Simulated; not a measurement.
**HfSi: the order of phases at one pressure**

Which of rocksalt, CsCl, zincblende, wurtzite, anti NiAs has the lowest enthalpy for HfSi at one common pressure? The runs shown use LAPW. Companion runs by PAW are cited.

Method: DFT, PBE, all-electron LAPW, scalar-relativistic.

## (1) The system as given

Symmetry: Fm-3m, No. 225, cubic system. The conventional cell has a = 5.062 Å, b = 5.062 Å, c = 5.062 Å, α = 90.00°, β = 90.00°, γ = 90.00°. Hf (site symmetry m-3m) has 6 Si at 2.53 Å in its first shell of neighbours. Si (site symmetry m-3m) has 6 Hf at 2.53 Å in its first shell of neighbours.

Coordinates:

```
Hf Si
1.0
     0.00000    2.53090    2.53090
     2.53090    0.00000    2.53090
     2.53090    2.53090    0.00000
Hf Si
1 1
Cartesian
  0.0000 0.0000 0.0000
  2.5309 2.5309 2.5309
```

Atoms are numbered in the order of the input: Hf1, Si2.

## (2) Rocksalt relaxed under pressure, LAPW

input.yaml

```yaml
crystal:
  lattice:
    - [0.0, 2.5309003618, 2.5309003618]
    - [2.5309003618, 0.0, 2.5309003618]
    - [2.5309003618, 2.5309003618, 0.0]
  atoms:
    - { symbol: Hf, position: [0.0, 0.0, 0.0] }
    - { symbol: Si, position: [0.5, 0.5, 0.5] }
kpoints:
  mp_grid: { grid: [13, 13, 13] }
scf:
  occupations: { method: fermi_dirac, width: 0.05 }
hamiltonian:
  xc: pbe
  pseudopotentials: { kind: all_electron, lapw: { basis_error: 0.0005 } }
output:
  forces: true
  stress: true
  eigenvalues: true
relax:
  f_tol: 0.005
  max_steps: 12
  cell: { p_target: 27.0, stress_tol: 0.03 }
```

Started as:

```bash
dft run input.yaml --threads 1 --pin off --max-ram 3584MiB --backend cpu --events-out ev --progress --plain --runs-dir out
```

The log of the run (excerpt; [...] marks lines left out):

```text
[...]
LAPW: plane waves up to 9.125 Å⁻¹, error target 5.0e-4 eV per atom; small_component_spin mean_spin; Si in spheres of 1.072 Å, 12 of its electrons in bands, Dirac shells []; Hf in spheres of 1.383 Å, 42 of its electrons in bands, Dirac shells []
[...]
Pseudopotentials: kind: all_electron
Pseudopotential: Hf, LAPW, valence charge 42, Koelling and Harmon's equation, gaussian nucleus
Pseudopotential: Si, LAPW, valence charge 12, Koelling and Harmon's equation, gaussian nucleus
Functional definition: PBE
[...]
Crystal: 2 atoms, lattice volume = 32.423 Å³
Basis set: ecut = 317.2488862146762 eV, 411 PW (Γ), exchange–correlation at level 2
Bands: 33, of which v1, the nominal top of the filled ones, is band 27 counted from 1 (26 counted from 0)
Symmetry: 48 space group operations
Space group: Fm-3m (ITA 225), of the structure as read, at distance tolerance 3.2e-5 Å
k-points: 84 of 2197
[...]
SCF iter   1: F=—  HF=-418143.429307 eV  |F-HF|=—  |Δ(HF+E_count)|=         —  Δρ=3.46e-2  dr2=5.28e-1  ethr=9.77e-4  ⟨swp⟩=2.2  Hψ=17116  notcnv=0
[...]
the basis was enlarged: its passes take 187.4 KiB over the memory plan, 1 of 1 planned eigensolver slots
[...]
relax step   1: F+E_penalty+E_count = -418143.19878019 eV  Δ(F+E_penalty+E_count) = +0.000e0 eV  max|allowed force component| = 4.191e-31 eV/Å  Δτ_max = 0.0000 Å  P = +26.967 GPa  Ω = 32.423 Å³  (9 SCF iters, accepted)
[...]
relax step   3: F+E_penalty+E_count = -418143.19734809 eV  Δ(F+E_penalty+E_count) = -1.368e-8 eV  max|allowed force component| = 9.738e-31 eV/Å  Δτ_max = 0.0000 Å  P = +27.022 GPa  Ω = 32.415 Å³  stress off target by 2.20e-2 GPa  SCF on the basis re-selected at this cell (its energy is [...]
SCF converged after 2 iterations
Free energy (F): -418143.197348 eV
[...]
E sigma→0 (E₀):  -418143.195316 eV
Entropy (-TS):   -0.004063 eV (-2.032 meV/atom)
Fermi energy:    19.161563 eV
[...]
--- Forces (eV/Å), atoms counted from 1 ---
  atom   1  Hf     0.00000000     0.00000000     0.00000000
  atom   2  Si    -0.00000000    -0.00000000    -0.00000000
[...]
--- Stress (GPa, compression-positive) ---
       27.021973       0.000000       0.000000
        0.000000      27.021973      -0.000000
        0.000000      -0.000000      27.021973
  P = ⅓ Tr σ = 27.0220 GPa (270.220 kbar)
--- Band table (eV; the first three rows and the last of 84) ---
[...]
--- Relaxed structure (2 steps of the walk, 2 accepted, 1 SCFs on fresh bases) ---
  F+E_penalty+E_count = -418143.19734809 eV   max|allowed force component| = 9.738e-31 eV/Å   (the final SCF, on the basis selected at the relaxed cell)
  cell:  # Å, volume = 32.4146 Å³
    - [7.643058049343385e-35, 2.530679178372645, 2.530679178372645]
    - [2.530679178372645, 5.095684838650547e-35, 2.530679178372645]
    - [2.530679178372645, 2.530679178372645, 1.273874288799393e-34]
  atoms:
    - { symbol: Hf, position: [8.669863715908441e-38, -5.573483817369712e-38, -8.050587736200695e-38] }
    - { symbol: Si, position: [0.5, 0.5, 0.5] }
```

Run time: 52 s. Hardware: 1 thread of Arm Neoverse V2, shared host; peak memory 0.51 GiB.

The steps of the relaxation:

```csv
step,energy from step 1 (eV/cell),largest force component (eV/Å),pressure (GPa),volume (Å³)
1,0.0000,0.0000,26.97,32.42
2,0.0014,0.0000,27.02,32.41
3,0.0014,0.0000,27.02,32.41
```

Step 1 is the start. Step 3 repeats the geometry before on a plane-wave basis chosen anew for that cell, so the energy can jump there without any move; the table keeps such jumps.

| input's cell | before | after | change |
| --- | --- | --- | --- |
| a (Å) | 3.579 | 3.579 | -0.0 % |
| b (Å) | 3.579 | 3.579 | -0.0 % |
| c (Å) | 3.579 | 3.579 | -0.0 % |
| volume (Å³/atom) | 16.21 | 16.21 | -0.0 % |

Result: pressure 27.02 GPa; no gap.

## (3) CsCl relaxed under pressure, LAPW

Edit input.yaml of step 2 so:

```diff
@@ -2,5 +2,5 @@
   lattice:
-    - [0.0, 2.5309003618, 2.5309003618]
-    - [2.5309003618, 0.0, 2.5309003618]
-    - [2.5309003618, 2.5309003618, 0.0]
+    - [3.11835082, 0.0, 0.0]
+    - [0.0, 3.11835082, 0.0]
+    - [0.0, 0.0, 3.11835082]
   atoms:
```

Started as:

```bash
dft run input.yaml --threads 1 --pin off --max-ram 3584MiB --backend cpu --events-out ev --progress --plain --runs-dir out
```

The log of the run (excerpt; [...] marks lines left out):

```text
[...]
LAPW: plane waves up to 8.367 Å⁻¹, error target 5.0e-4 eV per atom; small_component_spin mean_spin; Si in spheres of 1.139 Å, 12 of its electrons in bands, Dirac shells []; Hf in spheres of 1.480 Å, 42 of its electrons in bands, Dirac shells []
[...]
[... 4 set-up lines as earlier in the session ...]
[...]
Crystal: 2 atoms, lattice volume = 30.323 Å³
Basis set: ecut = 266.75224992782637 eV, 305 PW (Γ), exchange–correlation at level 2
Bands: 33, of which v1, the nominal top of the filled ones, is band 27 counted from 1 (26 counted from 0)
[... 1 set-up line as earlier in the session ...]
Space group: Pm-3m (ITA 221), of the structure as read, at distance tolerance 3.1e-5 Å
k-points: 84 of 2197
[...]
Free energy (F): -418142.624169 eV
[...]
E sigma→0 (E₀):  -418142.615240 eV
Entropy (-TS):   -0.017858 eV (-8.929 meV/atom)
Fermi energy:    21.002994 eV
[...]
--- Forces (eV/Å), atoms counted from 1 ---
  atom   1  Hf    -0.00000000     0.00000000    -0.00000000
  atom   2  Si     0.00000000     0.00000000    -0.00000000
[...]
--- Stress (GPa, compression-positive) ---
       27.025086      -0.000000       0.000000
       -0.000000      27.025086       0.000000
        0.000000       0.000000      27.025086
  P = ⅓ Tr σ = 27.0251 GPa (270.251 kbar)
--- Band table (eV; the first three rows and the last of 84) ---
[...]
--- Relaxed structure (1 steps of the walk, 1 accepted, 1 SCFs on fresh bases) ---
  F+E_penalty+E_count = -418142.62416920 eV   max|allowed force component| = 5.177e-31 eV/Å   (the final SCF, on the basis selected at the relaxed cell)
  cell:  # Å, volume = 30.3232 Å³
    - [3.11835082, 0.0, 0.0]
    - [0.0, 3.11835082, 0.0]
    - [0.0, 0.0, 3.11835082]
  atoms:
    - { symbol: Hf, position: [0.0, 0.0, 0.0] }
    - { symbol: Si, position: [0.5, 0.5, 0.5] }
```

It took 34 s on 1 thread of Arm Neoverse V2, shared host; peak memory 0.45 GiB.

Relaxation path:

```csv
step,energy from step 1 (eV/cell),largest force component (eV/Å),pressure (GPa),volume (Å³)
1,0.0000,0.0000,27.03,30.32
2,0.0000,0.0000,27.03,30.32
```

Step 1 is the start. Step 2 repeats the geometry before on a plane-wave basis chosen anew for that cell, so the energy can jump there without any move; the table keeps such jumps.

| input's cell | before | after | change |
| --- | --- | --- | --- |
| a (Å) | 3.118 | 3.118 | +0.0 % |
| b (Å) | 3.118 | 3.118 | +0.0 % |
| c (Å) | 3.118 | 3.118 | +0.0 % |
| volume (Å³/atom) | 15.16 | 15.16 | +0.0 % |

Result: pressure 27.03 GPa; no gap.

## (4) Zincblende relaxed under pressure, LAPW

input.yaml

```yaml
crystal:
  lattice:
    - [0.0, 2.7679391756, 2.7679391756]
    - [2.7679391756, 0.0, 2.7679391756]
    - [2.7679391756, 2.7679391756, 0.0]
  atoms:
    - { symbol: Hf, position: [0.0, 0.0, 0.0] }
    - { symbol: Si, position: [0.25, 0.25, 0.25] }
kpoints:
  mp_grid: { grid: [12, 12, 12] }
scf:
  occupations: { method: fermi_dirac, width: 0.05 }
hamiltonian:
  xc: pbe
  pseudopotentials: { kind: all_electron, lapw: { basis_error: 0.0005 } }
output:
  forces: true
  stress: true
  eigenvalues: true
relax:
  f_tol: 0.005
  max_steps: 12
  cell: { p_target: 27.0, stress_tol: 0.03 }
```

Started as:

```bash
dft run input.yaml --threads 1 --pin off --max-ram 3584MiB --backend cpu --events-out ev --progress --plain --runs-dir out
```

The log of the run (excerpt; [...] marks lines left out):

```text
[...]
LAPW: plane waves up to 9.795 Å⁻¹, error target 5.0e-4 eV per atom; small_component_spin mean_spin; Si in spheres of 1.017 Å, 12 of its electrons in bands, Dirac shells []; Hf in spheres of 1.308 Å, 42 of its electrons in bands, Dirac shells []
[...]
[... 4 set-up lines as earlier in the session ...]
[...]
Crystal: 2 atoms, lattice volume = 42.413 Å³
Basis set: ecut = 365.5731253753359 eV, 645 PW (Γ), exchange–correlation at level 2
Bands: 33, of which v1, the nominal top of the filled ones, is band 27 counted from 1 (26 counted from 0)
Symmetry: 24 space group operations
Space group: F-43m (ITA 216), of the structure as read, at distance tolerance 3.5e-5 Å
[...]
  atom   2  Si     0.00000000     0.00000000     0.00000000
[...]
--- Stress (GPa, compression-positive) ---
       27.022814       0.000000       0.000000
        0.000000      27.022814       0.000000
        0.000000       0.000000      27.022814
  P = ⅓ Tr σ = 27.0228 GPa (270.228 kbar)
--- Band table (eV; the first three rows and the last of 72) ---
[...]
--- Relaxed structure (2 steps of the walk, 2 accepted, 1 SCFs on fresh bases) ---
  F+E_penalty+E_count = -418140.58241036 eV   max|allowed force component| = 3.030e-16 eV/Å   (the final SCF, on the basis selected at the relaxed cell)
  cell:  # Å, volume = 42.3889 Å³
    - [5.09537203289559e-34, 2.7674143740361736, 2.7674143740361736]
    - [2.7674143740361736, 1.4521810293752429e-33, 2.7674143740361736]
    - [2.7674143740361736, 2.7674143740361736, 1.910764512335846e-33]
  atoms:
    - { symbol: Hf, position: [-3.4789961451550974e-34, 3.3630296069832605e-34, 4.05882883601428e-34] }
    - { symbol: Si, position: [0.24999999999999997, 0.24999999999999997, 0.24999999999999997] }
```

Wall time 1.8 min (1 thread of Arm Neoverse V2, shared host); peak memory 0.47 GiB.

Relaxation path:

```csv
step,energy from step 1 (eV/cell),largest force component (eV/Å),pressure (GPa),volume (Å³)
1,0.0000,0.0000,26.94,42.41
2,0.0041,0.0000,27.02,42.39
3,0.0041,0.0000,27.02,42.39
```

Step 1 is the start. Step 3 repeats the geometry before on a plane-wave basis chosen anew for that cell, so the energy can jump there without any move; the table keeps such jumps.

| input's cell | before | after | change |
| --- | --- | --- | --- |
| a (Å) | 3.914 | 3.914 | -0.0 % |
| b (Å) | 3.914 | 3.914 | -0.0 % |
| c (Å) | 3.914 | 3.914 | -0.0 % |
| volume (Å³/atom) | 21.21 | 21.19 | -0.1 % |

Result: pressure 27.02 GPa; no gap.

## (5) Wurtzite at the cell that PAW relaxed, LAPW

input.yaml

```yaml
crystal:
  lattice:
    - [4.2546469052, 0.0, 0.0]
    - [-2.1273234526, 3.684632304, 0.0]
    - [0.0, 0.0, 4.9577027515]
  atoms:
    - { symbol: Hf, position: [0.3333333333, 0.6666666667, -0.0619993731] }
    - { symbol: Hf, position: [0.6666666667, 0.3333333333, 0.4380006269] }
    - { symbol: Si, position: [0.3333333333, 0.6666666667, 0.4379993731] }
    - { symbol: Si, position: [0.6666666667, 0.3333333333, 0.9379993731] }
kpoints:
  mp_grid: { grid: [9, 9, 5] }
scf:
  occupations: { method: fermi_dirac, width: 0.05 }
hamiltonian:
  xc: pbe
  pseudopotentials: { kind: all_electron, lapw: { basis_error: 0.0005 } }
output:
  forces: true
  stress: true
  eigenvalues: true
  populations: true
```

Started as:

```bash
dft run input.yaml --threads 1 --pin off --max-ram 3584MiB --backend cpu --events-out ev --progress --plain --runs-dir out
```

The log of the run (excerpt; [...] marks lines left out):

```text
Warning: the atoms were moved onto the symmetric positions of the space group found under crystal.symmetry.tolerance 1.0e-5 (fractional; no operation is sought that the atoms, as they stand in a round, miss by more than twice it, and no atom is moved by as much as it), and the run uses [...]
Hf: projections on atomic orbitals take those of the free atom 1s2 2s2 2p6 3s2 3p6 3d10 4s2 4p6 4d10 4f14 5s2 5p6 5d2 6s2, of charge +0.00 (hamiltonian.pseudopotentials.projection_atoms)
Si: projections on atomic orbitals take those of the free atom 1s2 2s2 2p6 3s2 3p2, of charge +0.00 (hamiltonian.pseudopotentials.projection_atoms)
LAPW: plane waves up to 9.116 Å⁻¹, error target 5.0e-4 eV per atom; small_component_spin mean_spin; Si in spheres of 1.073 Å, 12 of its electrons in bands, Dirac shells []; Hf in spheres of 1.384 Å, 42 of its electrons in bands, Dirac shells []
[...]
[... 2 set-up lines as earlier in the session ...]
[...]
SCF iter   8: F=-836284.349129 eV  HF=-836284.349129 eV  |F-HF|=1.05e-9  |Δ(HF+E_count)|=   1.14e-7  Δρ=2.51e-6  dr2=2.52e-9  ethr=1.54e-10  ⟨swp⟩=3.0  Hψ=7072  notcnv=0
[...]
SCF converged after 8 iterations
Free energy (F): -836284.349129 eV
[...]
E sigma→0 (E₀):  -836284.346707 eV
Entropy (-TS):   -0.004844 eV (-1.211 meV/atom)
Fermi energy:    14.675466 eV
[...]
--- Forces (eV/Å), atoms counted from 1 ---
  atom   1  Hf    -0.00000000     0.00000000     0.00000000
  atom   2  Hf    -0.00000000    -0.00000000     0.00000000
  atom   3  Si     0.00000000     0.00000000     0.00000000
  atom   4  Si     0.00000000    -0.00000000     0.00000000
[...]
--- Stress (GPa, compression-positive) ---
       26.960558       0.000000       0.000000
       -0.000000      26.960558       0.000000
        0.000000       0.000000      26.968015
  P = ⅓ Tr σ = 26.9630 GPa (269.630 kbar)
--- Band table (eV; the first three rows and the last of 36) ---
[...]
--- Löwdin populations: 4 sites ---
  site symbol       q [e]
     0     Hf     71.6829
     1     Hf     71.6829
     2     Si     14.2619
     3     Si     14.2619
  spilling = 0.000642 (of n_electrons = 172.000000)
```

It took 61 s on 1 thread of Arm Neoverse V2, shared host; peak memory 0.62 GiB.

This run gives: pressure 26.96 GPa; no gap.

## (6) Anti NiAs at the cell that PAW relaxed, LAPW

input.yaml

```yaml
crystal:
  lattice:
    - [3.830314738, 0.0, 0.0]
    - [-1.915157369, 3.3171498676, 0.0]
    - [0.0, 0.0, 5.078750357]
  atoms:
    - { symbol: Si, position: [0.0, 0.0, 0.0] }
    - { symbol: Si, position: [0.0, 0.0, 0.5] }
    - { symbol: Hf, position: [0.3333333333, 0.6666666667, 0.25] }
    - { symbol: Hf, position: [0.6666666667, 0.3333333333, 0.75] }
kpoints:
  mp_grid: { grid: [10, 10, 6] }
scf:
  occupations: { method: fermi_dirac, width: 0.05 }
hamiltonian:
  xc: pbe
  pseudopotentials: { kind: all_electron, lapw: { basis_error: 0.0005 } }
output:
  forces: true
  stress: true
  eigenvalues: true
  populations: true
```

Started as:

```bash
dft run input.yaml --threads 1 --pin off --max-ram 3584MiB --backend cpu --events-out ev --progress --plain --runs-dir out
```

The log of the run (excerpt; [...] marks lines left out):

```text
Si: projections on atomic orbitals take those of the free atom 1s2 2s2 2p6 3s2 3p2, of charge +0.00 (hamiltonian.pseudopotentials.projection_atoms)
Hf: projections on atomic orbitals take those of the free atom 1s2 2s2 2p6 3s2 3p6 3d10 4s2 4p6 4d10 4f14 5s2 5p6 5d2 6s2, of charge +0.00 (hamiltonian.pseudopotentials.projection_atoms)
LAPW: plane waves up to 8.675 Å⁻¹, error target 5.0e-4 eV per atom; small_component_spin mean_spin; Si in spheres of 1.111 Å, 12 of its electrons in bands, Dirac shells []; Hf in spheres of 1.439 Å, 42 of its electrons in bands, Dirac shells []
[...]
[... 4 set-up lines as earlier in the session ...]
[...]
Crystal: 4 atoms, lattice volume = 64.529 Å³
[...]
SCF converged after 9 iterations
Free energy (F): -836286.850151 eV
[...]
E sigma→0 (E₀):  -836286.848024 eV
Entropy (-TS):   -0.004255 eV (-1.064 meV/atom)
Fermi energy:    19.309483 eV
[...]
--- Forces (eV/Å), atoms counted from 1 ---
  atom   1  Si     0.00000000     0.00000000    -0.00000000
  atom   2  Si     0.00000000    -0.00000000     0.00000000
  atom   3  Hf    -0.00000000    -0.00000000     0.00000000
  atom   4  Hf     0.00000000     0.00000000     0.00000000
[...]
--- Stress (GPa, compression-positive) ---
       26.955266      -0.000000       0.000000
       -0.000000      26.955266       0.000000
        0.000000       0.000000      26.959858
  P = ⅓ Tr σ = 26.9568 GPa (269.568 kbar)
--- Band table (eV; the first three rows and the last of 56) ---
[...]
--- Löwdin populations: 4 sites ---
  site symbol       q [e]
     0     Si     14.1048
     1     Si     14.1048
     2     Hf     71.8168
     3     Hf     71.8168
  spilling = 0.000911 (of n_electrons = 172.000000)
```

Wall time 76 s (1 thread of Arm Neoverse V2, shared host); peak memory 0.71 GiB.

Result: pressure 26.96 GPa; no gap.

## (7) All runs together

Rows by PAW come from runs of the same series that aren't printed here.

Enthalpy per atom, H = F + pV at p = 27 GPa, from each method's lowest phase:

| method | start | space group, start → end | volume (Å³/atom) | pressure (GPa) | enthalpy (meV/atom) |
| --- | --- | --- | --- | --- | --- |
| LAPW | rocksalt | Fm-3m → Fm-3m | 16.207 | 27.0 | 126.5 |
| LAPW | CsCl | Pm-3m → Pm-3m | 15.162 | 27.0 | 236.9 |
| LAPW | zincblende | F-43m → F-43m | 21.194 | 27.0 | 2274.4 |
| LAPW, at PAW's cell | wurtzite | P6_3/mmc | 19.430 | 27.0 | 1181.0 |
| LAPW, at PAW's cell | anti NiAs | P6_3/mmc | 16.132 | 27.0 | 0.0 |
| PAW | rocksalt | Fm-3m → Fm-3m | 16.212 | 27.0 | 126.8 |
| PAW | CsCl | Pm-3m → Pm-3m | 15.162 | 27.0 | 235.4 |
| PAW | zincblende | F-43m → F-43m | 21.207 | 27.0 | 2276.3 |
| PAW | wurtzite | P6_3mc → P6_3/mmc | 19.430 | 27.0 | 1182.1 |
| PAW | anti NiAs | P6_3/mmc → P6_3/mmc | 16.132 | 27.0 | 0.0 |

## (8) What came out

| quantity | value |
| --- | --- |
| pressure | 27 GPa |
| lowest (LAPW) | anti NiAs, 126.5 meV/atom under rocksalt |
| lowest (PAW) | anti NiAs, 126.8 meV/atom under rocksalt |

In words: By LAPW the order is anti NiAs < rocksalt < CsCl < wurtzite < zincblende. By PAW the order is anti NiAs < rocksalt < CsCl < wurtzite < zincblende. Some starts changed symmetry on relaxing: wurtzite ended as P6_3/mmc. The methods agree on the lowest phase. Only these structures were tried, with electrons smeared by 0.05 eV and without vibrations, so the true ground state may be another. The k meshes differ between phases and weren't tested, which can move differences by some meV. Spin-orbit coupling is left out, though the cell holds Hf; in elements this heavy it can shift bands and gaps by tenths of an eV.
